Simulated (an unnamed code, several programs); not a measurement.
LaN, CsCl type, relaxed with r2SCAN in the unnamed code (plane waves, PAW): the symmetry is Pm-3m (No. 221, cubic); conventional cell a = 3.166 Å, 15.87 Å³ an atom. Around La lie 8 N at 2.74 Å; around N lie 8 La at 2.74 Å. The cell was then scaled with its shape and fractional coordinates held. All values are calculated for a non-magnetic cell, which may be hypothetical.

```tsv
V (Å³/atom)	E (meV/atom)
14.917	25.29
15.393	5.70
15.869	0.00
16.821	22.34
```

(1) Pass a cubic E = c₀ + c₁u + c₂u² + c₃u³, with u = V − 15.750 Å³, through these points.

(2) Where is the minimum, and what bulk modulus follows?

(3) Predict the energy and the pressure at the withheld volume, 16.345 Å³.

Results:

(1) c₀ = 0.23, c₁ = -5.157, c₂ = 27.371, c₃ = -3.0637 (meV and Å³).

(2) dE/du = 0 at u = +0.096, so V₀ = 15.85 Å³. B = V₀ d²E/dV² = 15.85 × (2c₂ + 6c₃u) = 15.85 × 52.982 = 840 meV/Å³, and 1 meV/Å³ is 0.16022 GPa: 135 GPa. A third-order Birch-Murnaghan fit to all five points gives 15.85 Å³ and 133 GPa.

(3) With u = +0.595: E ≈ 6.21 meV and P = −dE/dV ≈ -3.87 GPa. The run gives 6.10 meV and, from its stress, -3.85 GPa.

Run times: 5 of the runs behind this (r2SCAN single point; inputs of 2 atoms) needed 1.2 to 1.5 s of wall time each (median 1.3 s), on 2 threads of Arm Neoverse V1. Launch command: `dft run input.yaml --threads 2 --pin off --max-ram 2764MiB --backend cpu --events-out ev --progress --plain --runs-dir out`. The hosts were shared, and the unnamed code was a development build.
